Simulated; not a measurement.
Computed with an electronic-structure code, DFT PBE, scalar-relativistic, plane waves, PAW. Settings: cutoff 420 eV, Γ-centred meshes spaced at most about 0.3 Å⁻¹, and about 0.25 Å⁻¹ or finer for metals (2π included), Gaussian smearing. No spin polarisation.

Each guess is relaxed in cell and atoms at zero pressure, on a coarse mesh first where it starts far from rest and then on a converged one. The steps can't lower the symmetry of the start, but it can rise. Energies are static (0 K, no zero-point motion).

Two unrelaxed guesses for TaSb4Au:

A.

```
Ta Sb Au
1.0
     5.85722    0.00000    0.00000
    -2.92861    5.07250    0.00000
     0.00000    0.00000    8.10821
Ta Sb Au
1 4 1
Direct
  0.00000 0.00000 0.00000
  0.33333 0.66667 0.50000
  0.66667 0.33333 0.50000
  0.00000 0.00000 0.75901
  0.00000 0.00000 0.24099
  0.00000 0.00000 0.50000
```

B.

```
Ta Sb Au
1.0
     4.57359    0.00000    0.00000
    -2.28679    3.96084    0.00000
     0.00000    0.00000    9.05727
Ta Sb Au
1 4 1
Direct
  0.00000 0.00000 0.00000
  0.33333 0.66667 0.50000
  0.00000 0.00000 0.32674
  0.00000 0.00000 0.67326
  0.66667 0.33333 0.50000
  0.66667 0.33333 0.00000
```

Question: Which guess leads to the lower structure, and by how much?

Answer: B ends lower, by 0.60 eV/atom. A: P6/mmm at 40.2 Å³/atom → P6/mmm at 42.1 Å³/atom; B: P-6m2 at 27.3 Å³/atom → P-6m2 at 31.3 Å³/atom. Counting Sb atoms around Au and Ta (those within 1.25 times the shortest such distance or 1.15 times the sum of covalent radii; a plus sign parts nearer from farther groups; the shortest distance is added where it is long for a bond), the end of A has Ta 2, Au 2+6 and the end of B has Ta 2, Au 6+2 from 3.9 Å. The end of A and the end of B both hold Sb–Sb nets. End of A. Conventional cell: a = 5.286 Å, c = 10.443 Å. Ta is surrounded by 2 Sb at 2.58 Å; Sb on a site of symmetry -6m2 is surrounded by 3 Au at 3.05 Å and 3 Sb at 3.05 Å; Au has 2 Sb at 2.64 Å and 6 Sb at 3.05 Å; 1 more site not described. End of B. Conventional cell: a = 4.862 Å, c = 9.168 Å. Around Ta lie 2 Sb at 2.70 Å and 3 Au at 2.81 Å; Sb on a site of symmetry -6m2 is surrounded by 3 Sb at 2.81 Å and 6 Sb at 3.38 Å; around Au lie 3 Ta at 2.81 Å; 2 more sites not described.

Ends held by symmetry can be saddle points. Neither end is the lowest form computed: that has space group I422 (No. 97) and lies 0.76 eV/atom below the better end. Even the lowest of the cells shown lies +0.80 eV/atom against the elements. These runs have no spin–orbit coupling, which can matter for Au, Sb and Ta. Some structure types and database cells were kept out of the candidates from the start, so a known form may be missing.
